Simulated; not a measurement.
An input:

```yaml
crystal:
  lattice:
    - [-1.3263232764, 1.6111044031, 1.1821958833]
    - [1.6111044031, -1.3263232764, 1.1821958833]
    - [2.7471347539, 2.7471347539, -0.660618728]
  atoms:
    - { symbol: Ni, position: [0.0416714727, 0.9583285273, 1.0], spin: 0.7 }
    - { symbol: Ni, position: [0.7083285273, 0.2916714727, 0.5], spin: 0.7 }
hamiltonian:
  xc: revpbe
  pseudopotentials:
    kind: paw
    paw:
      Ni: "pseudopotentials/Ni.paw"
basis:
  ecutwfc: 420
  fft_grid_basis: typed
kpoints:
  mp_grid: { grid: [16, 16, 9], shift: [0, 0, 0] }
magnetization:
  spin_polarized: true
scf:
  occupations: { method: fermi_dirac, width: 0.05 }
  lower_state_search: "off"
output:
  stress: true
```

Terminal output

```
Engine: dft, aarch64-unknown-linux-gnu
Pseudopotentials: kind: paw
Pseudopotential: Ni, paw, valence charge 18, recommended cutoff 420 eV (normal) 
Functional definition: revPBE
  parameter kappa = 1.245
  parameter beta = 0.06672455060314922
  exchange = pbe_x(kappa = kappa, mu = beta*pi^2/3)
  correlation = pbe_c(beta = beta)
Crystal: 2 atoms, lattice volume = 19.632 Å³
Basis set: ecut = 420 eV, 379 PW (Γ)
Bands: 23, of which v1, the nominal top of the filled ones, is band 18 counted from 1 (17 counted from 0)
Symmetry: 4 space group operations
Space group: C2/c (ITA 15), of the structure as read, at distance tolerance 2.7e-5 Å
Magnetic group: BNS 15.85 (UNI 92), of the structure as read, at distance tolerance 2.7e-5 Å
k-points: 617 of 2304
Non-local potential: Ni, projectors of the file, l = 0: 3, l = 1: 2, l = 2: 3, l = 3: 1
PAW form: soft (Blöchl's): semilocal exchange-correlation on the pseudo side does not see the compensation charge
PAW frozen core: Ni, regenerated for the run's functional, and the local potential with it (the file was generated under x = pbe(κ = 0.804, μ = 0.2195149727645171), c = pbe(β = 0.06672455060314922))
PAW one-centre angular grid: Ni, 590 points (default); XC on 64 Gauss nodes
Initial density: superposition of atomic densities (chi_scale 0.1, normalization cell)
Starting moments: Σ|m| = 1.4 μB on 2 of 2 sites
Initial wavefunctions: pseudopotential atomic-orbital guess
Functional: x = revpbe(κ = 1.245, μ = 0.2195149727645171), c = pbe(β = 0.06672455060314922)
iter 1 solved again at ethr=8.63e-5 eV; its pass at ethr=3.10e-3 eV (dr2=3.11e-2 eV) is discarded
SCF iter   1: F=—  HF=-11686.283661 eV  |F-HF|=—  |Δ(HF+E_count)|=         —  Δρ=1.59e-2 (↑1.59e-2 ↓1.06e-2)  dr2=3.10e-2  dr2_m=1.13e-2  M=1.188 μB ∫|m|=1.234 μB  β_m=0.30  ethr=8.63e-5  ⟨swp⟩=1.0  Hψ=144049  notcnv=0
SCF iter   2: F=—  HF=-11686.294402 eV  |F-HF|=—  |Δ(HF+E_count)|=   1.07e-2  Δρ=1.20e-2 (↑1.20e-2 ↓7.45e-3)  dr2=1.68e-2  dr2_m=7.31e-3  M=1.182 μB ∫|m|=1.249 μB  β_m=0.30  ethr=8.61e-5  ⟨swp⟩=3.1  Hψ=46910  notcnv=0
SCF iter   3: F=—  HF=-11686.307509 eV  |F-HF|=—  |Δ(HF+E_count)|=   1.31e-2  Δρ=6.21e-3 (↑6.21e-3 ↓4.16e-3)  dr2=2.41e-3  dr2_m=4.28e-3  M=1.173 μB ∫|m|=1.257 μB  β_m=0.30  ethr=4.66e-5  ⟨swp⟩=2.8  Hψ=57188  notcnv=0
SCF iter   4: F=—  HF=-11686.309691 eV  |F-HF|=—  |Δ(HF+E_count)|=   2.18e-3  Δρ=4.49e-3 (↑4.49e-3 ↓4.08e-3)  dr2=6.09e-4  dr2_m=3.02e-3  M=1.171 μB ∫|m|=1.270 μB  β_m=1.00  ethr=6.70e-6  ⟨swp⟩=1.7  Hψ=40338  notcnv=0
SCF iter   5: F=—  HF=-11686.312916 eV  |F-HF|=—  |Δ(HF+E_count)|=   3.23e-3  Δρ=2.45e-3 (↑1.90e-3 ↓2.45e-3)  dr2=3.06e-5  dr2_m=8.46e-4  M=1.167 μB ∫|m|=1.302 μB  β_m=1.00  ethr=1.69e-6  ⟨swp⟩=2.1  Hψ=56176  notcnv=0
SCF iter   6: F=—  HF=-11686.313523 eV  |F-HF|=—  |Δ(HF+E_count)|=   6.07e-4  Δρ=1.47e-3 (↑3.47e-4 ↓1.47e-3)  dr2=1.35e-4  dr2_m=1.44e-4  M=1.169 μB ∫|m|=1.315 μB  β_m=1.00  ethr=8.49e-8  ⟨swp⟩=2.0  Hψ=50932  notcnv=0
SCF iter   7: F=—  HF=-11686.314286 eV  |F-HF|=—  |Δ(HF+E_count)|=   7.63e-4  Δρ=8.61e-4 (↑1.39e-4 ↓8.61e-4)  dr2=5.98e-5  dr2_m=4.08e-5  M=1.172 μB ∫|m|=1.322 μB  β_m=1.00  ethr=8.49e-8  ⟨swp⟩=2.0  Hψ=50426  notcnv=0
SCF iter   8: F=—  HF=-11686.314862 eV  |F-HF|=—  |Δ(HF+E_count)|=   5.76e-4  Δρ=5.15e-4 (↑1.66e-4 ↓5.15e-4)  dr2=1.26e-5  dr2_m=2.01e-5  M=1.174 μB ∫|m|=1.326 μB  β_m=0.30  ethr=8.49e-8  ⟨swp⟩=2.0  Hψ=50193  notcnv=0
Mixer restart at iter 8: flushing history
spin-set hold released at iteration 8 (site moments contracting): the magnetisation degrees of freedom join the quasi-Newton model from the next iteration; the mixer history was flushed
SCF iter   9: F=—  HF=-11686.315286 eV  |F-HF|=—  |Δ(HF+E_count)|=   4.23e-4  Δρ=5.71e-4 (↑3.73e-4 ↓5.71e-4)  dr2=4.22e-6  dr2_m=3.97e-5  M=1.176 μB ∫|m|=1.329 μB  β_m=0.64  ethr=3.50e-8  ⟨swp⟩=2.4  Hψ=45586  notcnv=0
SCF iter  10: F=—  HF=-11686.315768 eV  |F-HF|=—  |Δ(HF+E_count)|=   4.82e-4  Δρ=9.03e-4 (↑2.06e-4 ↓9.03e-4)  dr2=5.53e-5  dr2_m=5.34e-5  M=1.184 μB ∫|m|=1.341 μB  β_m=0.82  ethr=1.17e-8  ⟨swp⟩=2.6  Hψ=52849  notcnv=0
SCF iter  11: F=—  HF=-11686.315827 eV  |F-HF|=—  |Δ(HF+E_count)|=   5.86e-5  Δρ=9.05e-4 (↑9.05e-4 ↓7.69e-4)  dr2=2.89e-4  dr2_m=9.44e-7  M=1.183 μB ∫|m|=1.341 μB  β_m=0.63  ethr=1.17e-8  ⟨swp⟩=3.0  Hψ=62352  notcnv=0  recentre
SCF iter  12: F=—  HF=-11686.315765 eV  |F-HF|=—  |Δ(HF+E_count)|=   6.14e-5  Δρ=4.43e-5 (↑4.43e-5 ↓3.46e-5)  dr2=6.32e-7  dr2_m=2.87e-8  M=1.185 μB ∫|m|=1.344 μB  β_m=0.76  ethr=1.17e-8  ⟨swp⟩=3.1  Hψ=59756  notcnv=0
SCF iter  13: F=—  HF=-11686.315765 eV  |F-HF|=—  |Δ(HF+E_count)|=   3.58e-8  Δρ=1.75e-5 (↑1.75e-5 ↓1.59e-5)  dr2=1.08e-7  dr2_m=3.23e-9  M=1.185 μB ∫|m|=1.344 μB  β_m=0.85  ethr=1.76e-9  ⟨swp⟩=1.0  Hψ=29274  notcnv=0
SCF iter  14: F=-11686.315765 eV  HF=-11686.315765 eV  |F-HF|=5.82e-11  |Δ(HF+E_count)|=   1.46e-8  Δρ=2.11e-6 (↑1.06e-6 ↓2.11e-6)  dr2=2.07e-10  dr2_m=2.28e-10  M=1.185 μB ∫|m|=1.344 μB  ethr=2.78e-10  ⟨swp⟩=4.0  Hψ=96574  notcnv=0
SCF 1 converged in 14 iterations: F = -11686.315765 eV  dr2 = 2.07e-10
SCF converged after 14 iterations
Magnetization: 1.1854 μB (18.5927 up, 17.4073 down)
Absolute magnetization: 1.3457 μB (∫|ρ↑−ρ↓|, with the PAW one-centre terms)
Spin contamination: 0.0106 ħ² per cell (⟨S²⟩ above its minimum at these occupations)
Per-site moments (μB) at R_I (Å): [(0.6274479832872017, 0.9893447621844386), (0.6274479832872013, 0.9893447621844386)]
Free energy (F): -11686.315765 eV
Harris-Foulkes:  -11686.315765 eV  (|F-HF|=5.82e-11)
Internal energy: -11686.283315 eV  (E = F + TS)
E sigma→0 (E₀):  -11686.299540 eV
Entropy (-TS):   -0.032450 eV (-16.225 meV/atom)
Fermi energy:    20.785229 eV
--- Per-component energies (eV) ---
  E_band       = -484.912242
  E_kinetic    = 568.529930
  E_local      = -6533.273134  (includes V_loc(G=0)·N_el)
  E_nonlocal   = 1269.442270
  E_hartree    = 2739.177615
  E_xc         = -171.755502
  E_vxc        = -221.486136  (∫ρ·V_xc dr)
  E_paw        = -3265.129199  (= ΣΔE_a)
  E_vpaw       = -1046.481776  (= ΣTr[D̂ρ^β])
  E_aug_tail   = 0.001313  (compensation charges beyond the density's cutoff)
  E_ewald      = -6293.213645
  E_core_change = -0.062964  (= ΣΔE_core)
  E_smearing   = -0.032450  (= −TS)
  E_closure    = -0.000000  (closes the sum)
  Σ components = -11686.315765   (vs F -11686.315765, Δ=0.00e0)
--- Stress (GPa, compression-positive) ---
       31.875928       0.133179      -0.049199
        0.133179      31.875928      -0.049199
       -0.049199      -0.049199      31.754611
  P = ⅓ Tr σ = 31.8355 GPa (318.355 kbar)
```

Cost: the revPBE equation of state behind this (2 atoms in its input) took 21 s of wall time on 2 threads of Arm Neoverse V2. The host was shared with other jobs. The program was a development build.
